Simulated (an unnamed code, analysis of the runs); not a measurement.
# Conductance against length: (GeH2)2 chain bound directly to the metal, between Au (111) faces with adatoms, and longer members, part 3 of 6

Wanted: G and thermopower along the series, and a fit against length.

unnamed code; DFT PBE, plane waves, PAW; relaxation of a junction, electrodes held but for their tips (the session's first sound run).

So far, transmission at the energy nearest the Fermi level, one spin: step 3 (transmission, 80 atoms, units 2) 0.590.

**5. Relaxing the junction, 83 atoms, units 3**

This step: DFT PBE, plane waves, PAW; relaxation of a junction, electrodes held but for their tips (unnamed code).

System of this step: (GeH2)3 chain bound directly to the metal, between Au (111) faces with adatoms. The cell holds 83 atoms: 74 Au, 3 Ge and 6 H. Cell: a = 8.825 Å, b = 8.825 Å, c = 29.222 Å, α = 90.0°, β = 90.0°, γ = 60.0°. Electrodes: Au (111) 3x3 face with an adatom; the apex atoms were set 7.942 Å apart; the free molecule is [GeH3][GeH2][GeH3]. Regions: lower lead, 37 atoms (37 Au); bridge, 9 atoms (3 Ge and 6 H); upper lead, 37 atoms (37 Au). The structure is stacked along c, and the current runs across the ab planes.

The bridge and the electrodes' tips relax, while 72 atoms stay at the lead's spacing, so that the ends still repeat as a lead.

Input file input.yaml:

```yaml
crystal:
  lattice:
    - [8.8246926292, 0.0, 0.0]
    - [4.4123463146, 7.6424079975, 0.0]
    - [0.0, 0.0, 29.2215760681]
  atoms:
    - { symbol: Au, position: [0.722222222, 0.722222222, 0.0] }
    - { symbol: Au, position: [0.722222222, 0.055555556, 0.0] }
    - { symbol: Au, position: [0.722222222, 0.388888889, 0.0] }
    - { symbol: Au, position: [0.055555556, 0.722222222, 0.0] }
    - { symbol: Au, position: [0.055555556, 0.055555556, 0.0] }
    - { symbol: Au, position: [0.055555556, 0.388888889, 0.0] }
    - { symbol: Au, position: [0.388888889, 0.722222222, 0.0] }
    - { symbol: Au, position: [0.388888889, 0.055555556, 0.0] }
    - { symbol: Au, position: [0.388888889, 0.388888889, 0.0] }
    - { symbol: Au, position: [0.833333333, 0.833333333, 0.082191909] }
    - { symbol: Au, position: [0.833333333, 0.166666667, 0.082191909] }
    - { symbol: Au, position: [0.833333333, 0.5, 0.082191909] }
    - { symbol: Au, position: [0.166666667, 0.833333333, 0.082191909] }
    - { symbol: Au, position: [0.166666667, 0.166666667, 0.082191909] }
    - { symbol: Au, position: [0.166666667, 0.5, 0.082191909] }
    - { symbol: Au, position: [0.5, 0.833333333, 0.082191909] }
    - { symbol: Au, position: [0.5, 0.166666667, 0.082191909] }
    - { symbol: Au, position: [0.5, 0.5, 0.082191909] }
    - { symbol: Au, position: [0.944444444, 0.944444444, 0.164383818] }
    - { symbol: Au, position: [0.944444444, 0.277777778, 0.164383818] }
    - { symbol: Au, position: [0.944444444, 0.611111111, 0.164383818] }
    - { symbol: Au, position: [0.277777778, 0.944444444, 0.164383818] }
    - { symbol: Au, position: [0.277777778, 0.277777778, 0.164383818] }
    - { symbol: Au, position: [0.277777778, 0.611111111, 0.164383818] }
    - { symbol: Au, position: [0.611111111, 0.944444444, 0.164383818] }
    - { symbol: Au, position: [0.611111111, 0.277777778, 0.164383818] }
    - { symbol: Au, position: [0.611111111, 0.611111111, 0.164383818] }
    - { symbol: Au, position: [0.055555556, 0.055555556, 0.246575727] }
    - { symbol: Au, position: [0.055555556, 0.388888889, 0.246575727] }
    - { symbol: Au, position: [0.055555556, 0.722222222, 0.246575727] }
    - { symbol: Au, position: [0.388888889, 0.055555556, 0.246575727] }
    - { symbol: Au, position: [0.388888889, 0.388888889, 0.246575727] }
    - { symbol: Au, position: [0.388888889, 0.722222222, 0.246575727] }
    - { symbol: Au, position: [0.722222222, 0.055555556, 0.246575727] }
    - { symbol: Au, position: [0.722222222, 0.388888889, 0.246575727] }
    - { symbol: Au, position: [0.722222222, 0.722222222, 0.246575727] }
    - { symbol: Au, position: [0.5, 0.5, 0.323014202] }
    - { symbol: Ge, position: [0.339016795, 0.500002574, 0.392177844] }
    - { symbol: Ge, position: [0.496189082, 0.500002386, 0.458904121] }
    - { symbol: Ge, position: [0.33901648, 0.500002547, 0.525630316] }
    - { symbol: H, position: [0.320405515, 0.334410166, 0.392436726] }
    - { symbol: H, position: [0.154814535, 0.665597372, 0.392436351] }
    - { symbol: H, position: [0.514466818, 0.665787537, 0.458904163] }
    - { symbol: H, position: [0.680251961, 0.334217123, 0.458904181] }
    - { symbol: H, position: [0.32040764, 0.334408806, 0.525371632] }
    - { symbol: H, position: [0.154814192, 0.665597369, 0.525371906] }
    - { symbol: Au, position: [0.5, 0.5, 0.594793889] }
    - { symbol: Au, position: [0.277777778, 0.277777778, 0.671232364] }
    - { symbol: Au, position: [0.277777778, 0.611111111, 0.671232364] }
    - { symbol: Au, position: [0.277777778, 0.944444444, 0.671232364] }
    - { symbol: Au, position: [0.611111111, 0.277777778, 0.671232364] }
    - { symbol: Au, position: [0.611111111, 0.611111111, 0.671232364] }
    - { symbol: Au, position: [0.611111111, 0.944444444, 0.671232364] }
    - { symbol: Au, position: [0.944444444, 0.277777778, 0.671232364] }
    - { symbol: Au, position: [0.944444444, 0.611111111, 0.671232364] }
    - { symbol: Au, position: [0.944444444, 0.944444444, 0.671232364] }
    - { symbol: Au, position: [0.388888889, 0.388888889, 0.753424273] }
    - { symbol: Au, position: [0.388888889, 0.722222222, 0.753424273] }
    - { symbol: Au, position: [0.388888889, 0.055555556, 0.753424273] }
    - { symbol: Au, position: [0.722222222, 0.388888889, 0.753424273] }
    - { symbol: Au, position: [0.722222222, 0.722222222, 0.753424273] }
    - { symbol: Au, position: [0.722222222, 0.055555556, 0.753424273] }
    - { symbol: Au, position: [0.055555556, 0.388888889, 0.753424273] }
    - { symbol: Au, position: [0.055555556, 0.722222222, 0.753424273] }
    - { symbol: Au, position: [0.055555556, 0.055555556, 0.753424273] }
    - { symbol: Au, position: [0.5, 0.5, 0.835616182] }
    - { symbol: Au, position: [0.5, 0.833333333, 0.835616182] }
    - { symbol: Au, position: [0.5, 0.166666667, 0.835616182] }
    - { symbol: Au, position: [0.833333333, 0.5, 0.835616182] }
    - { symbol: Au, position: [0.833333333, 0.833333333, 0.835616182] }
    - { symbol: Au, position: [0.833333333, 0.166666667, 0.835616182] }
    - { symbol: Au, position: [0.166666667, 0.5, 0.835616182] }
    - { symbol: Au, position: [0.166666667, 0.833333333, 0.835616182] }
    - { symbol: Au, position: [0.166666667, 0.166666667, 0.835616182] }
    - { symbol: Au, position: [0.611111111, 0.611111111, 0.917808091] }
    - { symbol: Au, position: [0.611111111, 0.944444444, 0.917808091] }
    - { symbol: Au, position: [0.611111111, 0.277777778, 0.917808091] }
    - { symbol: Au, position: [0.944444444, 0.611111111, 0.917808091] }
    - { symbol: Au, position: [0.944444444, 0.944444444, 0.917808091] }
    - { symbol: Au, position: [0.944444444, 0.277777778, 0.917808091] }
    - { symbol: Au, position: [0.277777778, 0.611111111, 0.917808091] }
    - { symbol: Au, position: [0.277777778, 0.944444444, 0.917808091] }
    - { symbol: Au, position: [0.277777778, 0.277777778, 0.917808091] }
kpoints:
  mp_grid: { grid: [2, 2, 1] }
scf:
  occupations: { method: fermi_dirac, width: 0.1 }
hamiltonian:
  xc: pbe
relax:
  constraints:
    - { sites: [0, 1, 2, 3, 4, 5, 6, 7, 8, 9, 10, 11, 12, 13, 14, 15, 16, 17, 18, 19, 20, 21, 22, 23, 24, 25, 26, 27, 28, 29, 30, 31, 32, 33, 34, 35, 47, 48, 49, 50, 51, 52, 53, 54, 55, 56, 57, 58, 59, 60, 61, 62, 63, 64, 65, 66, 67, 68, 69, 70, 71, 72, 73, 74, 75, 76, 77, 78, 79, 80, 81, 82] }
  f_tol: 0.05
  max_steps: 35
```

Started as:

```sh
$ dft run input.yaml --threads 16 --pin off --max-ram 61440MiB --backend cuda --events-out ev --progress --plain --runs-dir out --max-vram 78GiB
```

Numbers of over 12 decimals in the logs are rounded to 6 here.

The program printed:

```text
[...]
SCF 1 converged in 6 iterations: F = -986020.956845 eV  dr2 = 5.55e-5
[...]
relax step   1: F+E_penalty+E_count = -986020.95684460 eV  Δ(F+E_penalty+E_count) = +0.000e0 eV  max|allowed force component| = 7.088e-1 eV/Å  Δτ_max = 0.0000 Å  (6 SCF iters, dr2 threshold 6.25e-5 eV, accepted)
[...]
- { symbol: H, position: [0.334339, 0.338608, 0.398974] }
    - { symbol: H, position: [0.174127, 0.664988, 0.398392] }
    - { symbol: H, position: [0.553522, 0.664380, 0.459129] }
    - { symbol: H, position: [0.717902, 0.335620, 0.458679] }
    - { symbol: H, position: [0.339115, 0.335012, 0.519416] }
    - { symbol: H, position: [0.172947, 0.661392, 0.518834] }
[...]
- { symbol: Au, position: [0.944444, 0.277778, 0.917808] }
    - { symbol: Au, position: [0.277778, 0.611111, 0.917808] }
    - { symbol: Au, position: [0.277778, 0.944444, 0.917808] }
    - { symbol: Au, position: [0.277778, 0.277778, 0.917808] }
[key lines of the parts left out:]
SCF converged after 7 iterations
```

The job ended after 12 s (1 × NVIDIA GB200 with 16 threads of Arm Neoverse V2, shared host; peak memory 1.8 GiB; 29 s of CPU time).

The steps of the relaxation:

| step | energy less that of the first step (eV) | largest force component (eV/Å) |
| --- | --- | --- |
| 1 | 0.0000 | 0.7088 |
| 2 | -0.0425 | 0.1051 |
| 3 | -0.0495 | 0.0474 |
| 4 | -0.0534 | 0.0319 |
| 5 | -0.0577 | 0.0488 |
| 6 | -0.0607 | 0.0362 |

The atoms that moved most (Å):

| atom | dx | dy | dz | length |
| --- | --- | --- | --- | --- |
| Ge39 | 0.341 | 0.000 | 0.000 | 0.341 |
| H43 | 0.338 | -0.011 | 0.007 | 0.339 |
| H44 | 0.338 | 0.011 | -0.007 | 0.339 |
| H45 | 0.168 | 0.005 | -0.174 | 0.242 |
| H42 | 0.168 | -0.005 | 0.174 | 0.242 |
| H46 | 0.141 | -0.032 | -0.191 | 0.240 |
| H41 | 0.141 | 0.032 | 0.191 | 0.240 |
| Ge40 | 0.171 | -0.004 | -0.065 | 0.183 |

The largest force component on a free atom ends at 0.036 eV/Å, under the limit of 0.05. The apex atoms end 7.97 Å apart, and their nearest bridge atoms lie at 2.44 Å (Au–Ge) and 2.44 Å (Au–Ge).

**6. Transmission, 83 atoms, units 3**

This step: DFT PBE, plane waves, PAW; transmission of a junction between electrodes (unnamed code).

The transmission is computed for this geometry in the same way.

Input file input.yaml:

```yaml
crystal:
  lattice:
    - [8.8246926292, 0.0, 0.0]
    - [4.4123463146, 7.6424079975, 0.0]
    - [0.0, 0.0, 29.2215760681]
  atoms:
    - { symbol: Au, position: [0.722222222, 0.722222222, 1.0e-08] }
    - { symbol: Au, position: [0.722222222, 0.055555556, 1.0e-08] }
    - { symbol: Au, position: [0.722222222, 0.388888889, 1.0e-08] }
    - { symbol: Au, position: [0.055555556, 0.722222222, 1.0e-08] }
    - { symbol: Au, position: [0.0555555555, 0.055555556, 1.0e-08] }
    - { symbol: Au, position: [0.0555555555, 0.388888889, 1.0e-08] }
    - { symbol: Au, position: [0.388888889, 0.722222222, 1.0e-08] }
    - { symbol: Au, position: [0.3888888885, 0.055555556, 1.0e-08] }
    - { symbol: Au, position: [0.388888889, 0.388888889, 1.0e-08] }
    - { symbol: Au, position: [0.8333333335, 0.833333333, 0.082191919] }
    - { symbol: Au, position: [0.833333333, 0.166666667, 0.082191919] }
    - { symbol: Au, position: [0.833333333, 0.5, 0.082191919] }
    - { symbol: Au, position: [0.166666667, 0.833333333, 0.082191919] }
    - { symbol: Au, position: [0.1666666665, 0.166666667, 0.082191919] }
    - { symbol: Au, position: [0.166666667, 0.5, 0.082191919] }
    - { symbol: Au, position: [0.5, 0.833333333, 0.082191919] }
    - { symbol: Au, position: [0.5, 0.166666667, 0.082191919] }
    - { symbol: Au, position: [0.5, 0.5, 0.082191919] }
    - { symbol: Au, position: [0.9444444445, 0.944444444, 0.164383828] }
    - { symbol: Au, position: [0.944444444, 0.277777778, 0.164383828] }
    - { symbol: Au, position: [0.9444444445, 0.611111111, 0.164383828] }
    - { symbol: Au, position: [0.277777778, 0.944444444, 0.164383828] }
    - { symbol: Au, position: [0.277777778, 0.277777778, 0.164383828] }
    - { symbol: Au, position: [0.277777778, 0.611111111, 0.164383828] }
    - { symbol: Au, position: [0.6111111115, 0.944444444, 0.164383828] }
    - { symbol: Au, position: [0.611111111, 0.277777778, 0.164383828] }
    - { symbol: Au, position: [0.611111111, 0.611111111, 0.164383828] }
    - { symbol: Au, position: [0.0555555555, 0.055555556, 0.246575737] }
    - { symbol: Au, position: [0.0555555555, 0.388888889, 0.246575737] }
    - { symbol: Au, position: [0.055555556, 0.722222222, 0.246575737] }
    - { symbol: Au, position: [0.3888888885, 0.055555556, 0.246575737] }
    - { symbol: Au, position: [0.388888889, 0.388888889, 0.246575737] }
    - { symbol: Au, position: [0.388888889, 0.722222222, 0.246575737] }
    - { symbol: Au, position: [0.722222222, 0.055555556, 0.246575737] }
    - { symbol: Au, position: [0.722222222, 0.388888889, 0.246575737] }
    - { symbol: Au, position: [0.722222222, 0.722222222, 0.246575737] }
    - { symbol: Au, position: [0.4993409643, 0.4968833128, 0.3224781452] }
    - { symbol: Ge, position: [0.3581387169, 0.5004886217, 0.3943984983] }
    - { symbol: Ge, position: [0.5348631952, 0.5, 0.4589040555] }
    - { symbol: Ge, position: [0.3586273386, 0.4995113783, 0.5234096128] }
    - { symbol: H, position: [0.3343385276, 0.3386082691, 0.3989736793] }
    - { symbol: H, position: [0.1741273051, 0.6649881239, 0.3983922368] }
    - { symbol: H, position: [0.553522063, 0.6643799265, 0.4591294123] }
    - { symbol: H, position: [0.7179019896, 0.3356200735, 0.4586786987] }
    - { symbol: H, position: [0.339115429, 0.3350118761, 0.5194158742] }
    - { symbol: H, position: [0.1729467967, 0.6613917309, 0.5188344317] }
    - { symbol: Au, position: [0.4962242772, 0.5031166872, 0.5953299658] }
    - { symbol: Au, position: [0.277777778, 0.277777778, 0.671232374] }
    - { symbol: Au, position: [0.277777778, 0.611111111, 0.671232374] }
    - { symbol: Au, position: [0.277777778, 0.944444444, 0.671232374] }
    - { symbol: Au, position: [0.611111111, 0.277777778, 0.671232374] }
    - { symbol: Au, position: [0.611111111, 0.611111111, 0.671232374] }
    - { symbol: Au, position: [0.6111111115, 0.944444444, 0.671232374] }
    - { symbol: Au, position: [0.944444444, 0.277777778, 0.671232374] }
    - { symbol: Au, position: [0.9444444445, 0.611111111, 0.671232374] }
    - { symbol: Au, position: [0.9444444445, 0.944444444, 0.671232374] }
    - { symbol: Au, position: [0.388888889, 0.388888889, 0.753424283] }
    - { symbol: Au, position: [0.388888889, 0.722222222, 0.753424283] }
    - { symbol: Au, position: [0.3888888885, 0.055555556, 0.753424283] }
    - { symbol: Au, position: [0.722222222, 0.388888889, 0.753424283] }
    - { symbol: Au, position: [0.722222222, 0.722222222, 0.753424283] }
    - { symbol: Au, position: [0.722222222, 0.055555556, 0.753424283] }
    - { symbol: Au, position: [0.0555555555, 0.388888889, 0.753424283] }
    - { symbol: Au, position: [0.055555556, 0.722222222, 0.753424283] }
    - { symbol: Au, position: [0.0555555555, 0.055555556, 0.753424283] }
    - { symbol: Au, position: [0.5, 0.5, 0.835616192] }
    - { symbol: Au, position: [0.5, 0.833333333, 0.835616192] }
    - { symbol: Au, position: [0.5, 0.166666667, 0.835616192] }
    - { symbol: Au, position: [0.833333333, 0.5, 0.835616192] }
    - { symbol: Au, position: [0.8333333335, 0.833333333, 0.835616192] }
    - { symbol: Au, position: [0.833333333, 0.166666667, 0.835616192] }
    - { symbol: Au, position: [0.166666667, 0.5, 0.835616192] }
    - { symbol: Au, position: [0.166666667, 0.833333333, 0.835616192] }
    - { symbol: Au, position: [0.1666666665, 0.166666667, 0.835616192] }
    - { symbol: Au, position: [0.611111111, 0.611111111, 0.917808101] }
    - { symbol: Au, position: [0.6111111115, 0.944444444, 0.917808101] }
    - { symbol: Au, position: [0.611111111, 0.277777778, 0.917808101] }
    - { symbol: Au, position: [0.9444444445, 0.611111111, 0.917808101] }
    - { symbol: Au, position: [0.9444444445, 0.944444444, 0.917808101] }
    - { symbol: Au, position: [0.944444444, 0.277777778, 0.917808101] }
    - { symbol: Au, position: [0.277777778, 0.611111111, 0.917808101] }
    - { symbol: Au, position: [0.277777778, 0.944444444, 0.917808101] }
    - { symbol: Au, position: [0.277777778, 0.277777778, 0.917808101] }
kpoints:
  mp_grid: { grid: [4, 4, 1] }
scf:
  occupations: { method: fermi_dirac, width: 0.1 }
hamiltonian:
  xc: pbe
output:
  transmission: { leads: [[74, 0]], e_range: [-0.7, 0.7], de: 0.035, kmesh: [4, 4] }
  dos: { projected: true, e_range: [-5, 4] }
  write_potential: true
  write_density: true
  volumetric_format: npy
```

The program printed:

```text
[...]
Crystal: 83 atoms, lattice volume = 1970.759 Å³
Basis set: ecut = 420 eV, 38479 PW (Γ)
Bands: 873, of which v1, the nominal top of the filled ones, is band 727 counted from 1 (726 counted from 0)
Symmetry: 2 space group operations
[...]
k-points: 7 of 16 (time reversal used)
[...]
transmission: 450 of 450 steps passed
[...]
SCF converged after 8 iterations
[...]
--- Transmission ---
  basis      : 595 plane waves across, 45 finite elements along
  points     : 10, standing for a mesh of 4 x 4
  on the GPU : 10 of these points
[...]
filled         : 0.3 meV over the level at which it is neutral
    channels       : 7.687500e0 a spin
[...]
junction   : crystal 0 to crystal 0, -0.50 to 26.32 Å
    transmission   : 5.188385e-1 a spin
[...]
resistance     : 1.5614e-2 Ω µm² beyond half of each lead's own
```

The job ended after 3.5 min (1 × NVIDIA GB200 with 16 threads; peak memory 17 GiB).

Table of transmission, one spin by energy, zero at the Fermi level:

| energy (eV) | transmission, one spin |
| --- | --- |
| -0.700 | 0.922 |
| -0.665 | 0.897 |
| -0.595 | 0.854 |
| -0.560 | 0.831 |
| -0.490 | 0.783 |
| -0.455 | 0.757 |
| -0.420 | 0.733 |
| -0.350 | 0.685 |
| -0.315 | 0.663 |
| -0.280 | 0.646 |
| -0.210 | 0.615 |
| -0.175 | 0.629 |
| -0.105 | 0.576 |
| -0.070 | 0.553 |
| -0.035 | 0.535 |
| 0.000 | 0.519 |
| 0.035 | 0.504 |
| 0.070 | 0.494 |
| 0.105 | 0.475 |
| 0.175 | 0.443 |
| 0.210 | 0.400 |
| 0.280 | 0.414 |
| 0.315 | 0.444 |
| 0.350 | 0.550 |
| 0.385 | 0.652 |
| 0.420 | 0.413 |
| 0.455 | 0.349 |
| 0.490 | 0.345 |
| 0.560 | 0.510 |
| 0.595 | 0.616 |
| 0.665 | 0.421 |
| 0.700 | 0.356 |

The conductance is 0.520 G₀. The conductance is 0.88 times that of the last run that gave one. The lead's Hamiltonian steps by 22.7 meV, which the program lets pass, though it counts in the error estimate. The largest term of the program's error estimate is 17 %, from the k-mesh.

**7. Conductance and thermopower from T(E), 83 atoms**

This step: Landauer integrals over the computed T(E), interpolated linearly between its energies (analysis of the runs above).

T(E) held rigid; rough near sharp steps of T(E). Table of conductance at 300 K by shift of the leads' level:

| shift of the leads' level (eV) | conductance at 300 K (G₀) |
| --- | --- |
| -0.350 | 0.687 |
| -0.300 | 0.658 |
| -0.250 | 0.636 |
| -0.200 | 0.623 |
| -0.150 | 0.609 |
| -0.100 | 0.578 |
| -0.050 | 0.546 |
| 0.000 | 0.521 |
| 0.050 | 0.499 |
| 0.100 | 0.478 |
| 0.150 | 0.453 |
| 0.200 | 0.426 |
| 0.250 | 0.42 |
| 0.300 | 0.454 |
| 0.350 | 0.513 |

The thermopower is 6.53 μV/K. The Lorenz ratio is 1.01, where the Wiedemann-Franz law gives 1. These values rest on a semilocal level alignment and on the mesh across the current. Moving the level by up to 0.1 eV either way gives 6.2 to 8.3 μV/K.

[end of part 3 of 6]

[Logs are printed without paths, hosts, clocks, repeated set-up lines and the standing remarks that a program may print on its own settings, such as how far it seeks lower states.]

[Hosts, paths, dates, database ids (printed as entryN), source tags and the programs' standing remarks are cut or masked in the printed files.]
